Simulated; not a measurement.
Three rocksalt compounds, relaxed with r2SCAN. No spin polarisation and no zero-point or thermal motion.

```csv
compound,a (Å)
PbS,5.974
PbSe,6.177
ScBi,6.014
```

(1) What is the misfit strain of a coherent PbS film on ScBi?

(2) By Vegard's law, which share x of PbSe in (PbS)₁₋ₓ(PbSe)ₓ matches the substrate?

## Answers

(1) ε∥ = (a_sub − a_film)/a_film = (6.014 − 5.974)/5.974 = +0.67 %: the film is in tension in the plane. The functional's errors in lattice constants, up to about 1 %, are as large as this misfit, so measured constants can give another size or sign.

(2) (1 − x) × 5.974 + x × 6.177 = 6.014 gives x = (6.014 − 5.974)/(6.177 − 5.974) = 0.197.

Timing: 14 timed runs behind this took 0.5 to 20 s of wall time each (median 2.8 s), on 2 to 4 threads of Arm Neoverse V1 or Intel Xeon 6975P-C (Granite Rapids), where recorded. Some shared hosts; development build.
